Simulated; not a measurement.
A relaxed cell of AlIn3Sb4 is given with its symmetry left out. The cell was found from a structure generator's guess, not taken from experiment.

The calculation used an electronic-structure code, DFT PBE, scalar-relativistic, plane waves, PAW. Cutoff 420 eV, Γ-centred mesh, Gaussian smearing, no spin polarisation.

```yaml
crystal:
  lattice:
    - [4.61398, 0.00000, 0.00000]
    - [0.00000, 4.61398, 0.00000]
    - [0.00000, 0.00000, 13.07367]
  atoms:
    - { symbol: Al, position: [0.50000, 0.50000, 0.00000] }
    - { symbol: In, position: [0.00000, 0.00000, 0.75769] }
    - { symbol: In, position: [0.00000, 0.00000, 0.24231] }
    - { symbol: In, position: [0.50000, 0.50000, 0.50000] }
    - { symbol: Sb, position: [0.50000, 0.00000, 0.88758] }
    - { symbol: Sb, position: [0.00000, 0.50000, 0.11242] }
    - { symbol: Sb, position: [0.50000, 0.00000, 0.37110] }
    - { symbol: Sb, position: [0.00000, 0.50000, 0.62890] }
```

The zero of energy is the elements' standard structures at the same level; no fitted shifts are applied.

Task: What space group does it have?

Result: P-4m2 (No. 115), with Al and In ordered on zinc blende sites. Conventional cell: a = 4.614 Å, c = 13.074 Å. Around Al lie 4 Sb at 2.74 Å; In on a site of symmetry 2mm has 4 Sb at 2.86 Å; around In on a site of symmetry -4m2 lie 4 Sb at 2.86 Å; Sb on its first site is surrounded by 2 Al at 2.74 Å and 2 In at 2.86 Å; 1 more site not described.

Task: What is its formation energy per atom?

Result: −0.13 eV/atom. It lies below the elements, which doesn't yet make it stable against other compounds or structures.

Task: Is it a metal?

Result: There is no gap on the 8×8×4 mesh, but valence and conduction bands meet within 0.015 eV, so at this level it has a zero gap rather than a metal's Fermi surface.

The last run used an 8×8×4 mesh (in the run's order of axes) for its 8-atom cell and Gaussian smearing of 0.10 eV. These runs have no spin–orbit coupling, which can matter for Sb. The zero gap may come from the functional, which often closes small gaps. A structure relaxed within its symmetry needn't be a true minimum.

Wall times with 8 atoms in the input, where recorded: PBE single point, 6 s; PBE cell relaxation (2 runs), 40 s to 3.2 min each. They ran on one thread of Intel Xeon 6975P-C (Granite Rapids). Launch command: `dft run input.yaml --threads 1 --pin off --max-ram 2560MiB --backend cpu --events-out ev --progress --plain --runs-dir out`. The times give a sense of scale, and aren't a controlled comparison. The hosts were shared, so the times are rough. The program was a development build.
